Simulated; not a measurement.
## Calculated with an electronic-structure code: Mn3AgN, relaxation

input.yaml:

```yaml
crystal:
  lattice:
    - [3.900692, 0.0, 0.0]
    - [0.0, 3.900692, 0.0]
    - [0.0, 0.0, 3.900692]
  atoms:
    - { symbol: Ag, position: [0.0, 0.0, 0.0] }
    - { symbol: Mn, position: [0.0, 0.5, 0.5] }
    - { symbol: Mn, position: [0.5, 0.0, 0.5] }
    - { symbol: Mn, position: [0.5, 0.5, 0.0] }
    - { symbol: "N", position: [0.5, 0.5, 0.5] }
  symmetry: { tolerance: 0.0003 }
kpoints:
  mp_grid: { grid: [2, 2, 2], shift: [0, 0, 0] }
magnetization:
  spin_polarized: false
scf:
  occupations: { method: gaussian, width: 0.0409 }
hamiltonian:
  pseudopotentials: { kind: paw }
  xc: pbesol
basis:
  ecutwfc: 420
output:
  forces: true
  stress: true
  eigenvalues: true
relax:
  max_steps: 40
  cell: {}
```

The command:

```bash
dft run input.yaml --threads 1 --pin off --max-ram 2560MiB --backend cpu --events-out ev --progress --plain --runs-dir out
```

Origin of the cell: a known structure type with other elements, at an estimated volume, so it need not be a known compound.

Output (shortened):

```
SCF iter   1: F=—  HF=-19505.945932 eV  Δρ=2.99e-2  dr2=3.81e-1
SCF iter   2: F=—  HF=-19505.857762 eV  Δρ=1.07e-2  dr2=5.55e-2  defer=7
SCF iter   3: F=—  HF=-19505.842211 eV  Δρ=3.35e-3  dr2=7.83e-3  defer=7
SCF iter   4: F=—  HF=-19505.840151 eV  Δρ=1.11e-3  dr2=6.47e-4  defer=7
SCF iter   5: F=—  HF=-19505.840008 eV  Δρ=2.70e-4  dr2=4.25e-5  defer=7
SCF iter   6: F=—  HF=-19505.840049 eV  Δρ=1.10e-4  dr2=4.68e-6  defer=7
SCF iter   7: F=—  HF=-19505.840048 eV  Δρ=3.69e-5  dr2=5.67e-7  defer=7
SCF iter   8: F=-19505.840048 eV  HF=-19505.840048 eV  Δρ=6.48e-6  dr2=1.75e-8
relax step   1: F+E_penalty+E_count = -19505.840048 eV  Δ(F+E_penalty+E_count) = +0.000e0 eV  max|allowed force component| = 0.0 eV/Å  Δτ_max = 0.0000 Å  P = -23.705 GPa  Ω = 59.351 Å³  (8 SC […]
relax step   2: F+E_penalty+E_count = -19506.337719 eV  Δ(F+E_penalty+E_count) = -4.977e-1 eV  max|allowed force component| = 0.0 eV/Å  Δτ_max = 0.0000 Å  P = -5.898 GPa  Ω = 54.312 Å³  energ […]
relax step   3: F+E_penalty+E_count = -19506.361660 eV  Δ(F+E_penalty+E_count) = -2.394e-2 eV  max|allowed force component| = 0.0 eV/Å  Δτ_max = 0.0000 Å  P = +1.419 GPa  Ω = 52.827 Å³  energ […]
[… 2 lines left out …]
relax step   6: F+E_penalty+E_count = -19506.357755 eV  Δ(F+E_penalty+E_count) = +4.672e-3 eV  max|allowed force component| = 0.0 eV/Å  Δτ_max = 0.0000 Å  P = -0.151 GPa  Ω = 53.098 Å³  stress off target by 1.51e-1 GPa […]
relax step   7: F+E_penalty+E_count = -19506.357810 eV  Δ(F+E_penalty+E_count) = -5.479e-5 eV  max|allowed force component| = 0.0 eV/Å  Δτ_max = 0.0000 Å  P = +0.002 GPa  Ω = 53.069 Å³  energ […]
relax step   8: F+E_penalty+E_count = -19506.357810 eV  Δ(F+E_penalty+E_count) = -4.002e-11 eV  max|allowed force component| = 0.0 eV/Å  Δτ_max = 0.0000 Å  P = +0.001 GPa  Ω = 53.069 Å³  stress off target by 6.91e-4 GPa […]
SCF 8 converged in 6 iterations: F = -19506.357810 eV  dr2 = 3.14e-11
basis re-selected at this cell: Δ(F+E_penalty+E_count) = -4.002e-11 eV, ΔP = -0.001 GPa vs the last step (what re-selecting the basis moved, of the pressure what is left beyond the Pulay corr […]
SCF converged after 6 iterations
Free energy (F): -19506.357810 eV
Harris-Foulkes:  -19506.357810 eV  (|F-HF|=1.46e-11)
Internal energy: -19506.348858 eV  (E = F + TS)
E sigma→0 (E₀):  -19506.353334 eV
Entropy (-TS):   -0.008952 eV (-1.790 meV/atom)
[… 20 lines left out …]
  atom   3  Mn     0.000000    -0.000000     0.000000
  atom   4  Mn     0.000000    -0.000000     0.000000
  atom   5  N      0.000000     0.000000     0.000000
  max |Σ_I F_I| component: 0.0 eV/Å
--- Stress (GPa, compression-positive) ---
        0.000691      -0.000000      -0.000000
       -0.000000       0.000691      -0.000000
       -0.000000      -0.000000       0.000691
  P = ⅓ Tr σ = 0.0007 GPa (0.007 kbar)
--- Relaxed structure (6 steps of the walk, 6 accepted, 2 SCFs on fresh bases) ---
  F+E_penalty+E_count = -19506.357810 eV   max|allowed force component| = 0.0 eV/Å   (the final SCF, on the basis selected at the relaxed cell)
```

Caveats: no spin polarisation, so a magnetic state may lie lower; settings drawn outside the advised range, so the result may not be the system's; the k mesh is coarse if the cell is a metal; the relaxation held the start's symmetry, so the end may be a saddle point.

The run took 8.3 s of wall time on 1 CPU thread(s) of a shared host, from the program's own first density.
